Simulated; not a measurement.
An ordered 4-atom cell of SiGe on the diamond lattice (R-3m): a one-shot G0W0 calculation in a PAW code (G0W0@PBE with 321 empty bands, a screening cutoff of 140 eV and a 4×4×4 mesh). The cell was relaxed beforehand with r2SCAN.

```yaml
crystal:
  lattice:
    - [1.9627184945, 1.1331760511, 6.4105976063]
    - [-1.9627184945, 1.1331760511, 6.4105976063]
    - [0.0, -2.2663521023, 6.4105976063]
  atoms:
    - { symbol: Si, position: [0.1861189418, 0.1861189418, 0.1861189418] }
    - { symbol: Ge, position: [0.6889769731, 0.6889769731, 0.6889769731] }
    - { symbol: Si, position: [0.8138810582, 0.8138810582, 0.8138810582] }
    - { symbol: Ge, position: [0.3110230269, 0.3110230269, 0.3110230269] }
kpoints:
  mp_grid: { grid: [4, 4, 4] }
hamiltonian:
  xc: pbe
scf:
  occupations: { method: fixed }
gw:
  n_empty_bands: 321
  ecut_chi: 140
  qp_bands: [v2, c2]
  qp_kpoints: band_edges
  screening: { model: contour_deformation }
```

The output follows, shortened, with numbered blanks.
```
Pseudopotential: Si, paw, valence charge 4, recommended cutoff 420 eV (normal)
Pseudopotential: Ge, paw, valence charge 14, recommended cutoff 420 eV (normal)
Functional definition: PBE
Crystal: 4 atoms, lattice volume = 85.547 Å³
Basis set: ecut = 420 eV, 1701 PW (Γ)
Bands: 22, of which v1, the nominal top of the filled ones, is band 18 counted from 1 (17 counted from 0)
Symmetry: 12 space group operations
Space group: R-3m (ITA 166)
k-points: 13 of 64
SCF 1 converged in 7 iterations: F = -9861.261330 eV  dr2 = 9.62e-9
SCF converged after 7 iterations
Free energy (F): -9861.261330 eV
Fermi energy:    7.569579 eV
--- Per-component energies (eV) ---
  E_band       = -303.351905
  E_kinetic    = 304.218921
  E_local      = -6116.390842
  E_nonlocal   = 889.768540
  E_hartree    = 2737.380588
  E_xc         = -261.526196
  E_vxc        = -222.793523
  E_paw        = -5066.394242
  E_vpaw       = -632.925624
  E_ewald      = -2348.318900
--- G₀W₀: contour deformation, 8 samples at zero and on the imaginary axis and 1 off it, 64 q-points, 321 empty bands' worth ---
    ik  band        ε_KS         Σx   Σc(E_QP)       V_xc       Z   E_QP_lin       E_QP  E_QP is
     0    17      7.5696   -15.4485     0.8957   -14.0833  0.7583     7.0636     7.1001  root ?
     0    18      7.5696   -15.4485     0.8957   -14.0833  0.7583     7.0636     7.1001  root ?
     0    19      8.0727    -9.7650    -3.9818   -13.8548  0.7621     8.1811     8.1806  root
     0    20      9.2252   -10.2049    -4.4889   -14.9018  0.7460     9.4355     9.4332  root
     2    17      4.9483  [1]
     2    18      5.3623  [2]
     2    19      8.5690  [3]
     2    20      9.3407  [4]
     3    17      6.6335   -14.7453     0.8947   -13.4006  0.7521     6.1572     6.1836  root ?
     3    18      6.6990   -15.1318     1.1346   -13.5225  0.7514     6.1836     6.2242  root ?
     3    19      8.7701    -9.1481    -3.9326   -13.1206  0.7623     8.8099     8.8099  root
     3    20      8.8873  [5]
     6    17      6.1461   -14.9182     1.1659   -13.2867  0.7472     5.6464     5.6804  root ?
     6    18      6.1959   -15.2610     1.3587   -13.3718  0.7459     5.6585     5.6654  root ?
     6    19      8.1245    -6.7887    -3.9102   -10.6142  0.7653     8.0401     8.0398  root
     6    20      8.1866    -6.8257    -3.7385   -10.4432  0.7688     8.0662     8.0657  root
     7    17      7.2710   -15.2783     0.9623   -13.8491  0.7561     6.7692     6.8040  root ?
     7    18      7.2710   -15.2783     0.9623   -13.8491  0.7561     6.7692     6.8040  root ?
     7    19      8.4257    -8.9729    -4.0687   -13.0967  0.7574     8.4808     8.4806  root
     7    20      9.3186    -9.1630    -4.4118   -13.7031  0.7501     9.4477     9.4470  root
     8    17      5.5026   -14.6621     1.4239   -12.7624  0.7406     4.9849     5.0268  root ?
     8    18      6.1477   -15.2462     1.3678   -13.3402  0.7465     5.6045     5.6095  root
     8    19      8.4621    -7.0238    -3.8656   -10.8297  0.7604     8.4026     8.4024  root
     8    20      9.7365    -7.2925    -4.3642   -11.6602  0.7523     9.7400     9.7400  root
     9    17      4.9879  [6]
     9    18      5.8441   -15.1544     1.4897   -13.1243  0.7422     5.2989     5.3036  root
     9    19      8.2756    -6.3752    -3.9919   -10.2950  0.7612     8.2037     8.2034  root
     9    20      9.3320    -8.7846    -4.0946   -12.8821  0.7561     9.3350     9.3350  root
    11    17      5.1554   -14.8255     1.5934   -12.7065  0.7356     4.6200     4.6298  root ?
    11    18      5.1586   -14.8143     1.6336   -12.6990  0.7349     4.6290     4.6769  root ?
    11    19      8.8783    -7.0629    -3.9184   -10.9076  0.7640     8.8048     8.8045  root
    11    20      8.9673    -7.1198    -3.9325   -10.9770  0.7629     8.8922     8.8919  root
    12    17      6.9628   -15.3721     1.1050   -13.7927  0.7546     6.4481     6.4884  root ?
    12    18      6.9628   -15.3721     1.1050   -13.7927  0.7546     6.4481     6.4884  root ?
    12    19      8.7660    -7.9310    -4.2816   -12.2830  0.7471     8.8366     8.8364  root
    12    20      8.8846    -9.8120    -4.1766   -14.0778  0.7631     8.9741     8.9738  root
```

The points are ik 0 = (0, 0, 0) (Γ), ik 2 = (0, 0, -1/2), ik 3 = (0, 1/4, 1/4), ik 6 = (0, -1/2, -1/2), ik 7 = (1/4, 1/4, 1/4), ik 8 = (1/4, 1/4, -1/2), ik 9 = (1/4, 1/4, -1/4), ik 11 = (1/4, -1/2, -1/4), ik 12 = (-1/2, -1/2, -1/2); band 18 is the last filled one.

Q: Give the withheld lines. They hold quasiparticle rows.

A:
```
[1]
     2    17      4.9483   -14.8242     1.9589   -12.3851  0.7239     4.4225     4.4682  root ?
[2]
     2    18      5.3623   -15.2496     1.7004   -12.9775  0.7383     4.7899     4.7907  root
[3]
     2    19      8.5690    -6.0761    -4.1476   -10.1962  0.7550     8.5416     8.5415  root
[4]
     2    20      9.3407    -7.7894    -4.0853   -11.7841  0.7645     9.2504     9.2501  root
[5]
     3    20      8.8873    -6.6394    -4.1802   -10.7967  0.7536     8.8644     8.8644  root
[6]
     9    17      4.9879   -14.7138     1.5037   -12.7546  0.7340     4.5034     4.5324  root ?
```
Only the leading digits can be foreseen; the rest is this run's record.

A quasiparticle level at a band edge is marked as doubtful, so no gap is read from this run. G0W0 here is at a finite number of bands, screening cutoff and k mesh, not at the basis limit.

Run as `dft run input.yaml --threads 2 --pin off --max-ram 3686MiB --backend cpu --events-out ev --progress --plain --runs-dir out`. Wall time 4.3 min on 2 threads of Arm Neoverse V1 (shared host); peak host memory 0.75 GiB.

Note: simulated data, non-magnetic, for a generated structure that need not be the stable one.

Spin-orbit coupling is left out.

For so narrow a gap this mesh doesn't settle the screening, and the bands and cutoff are finite.
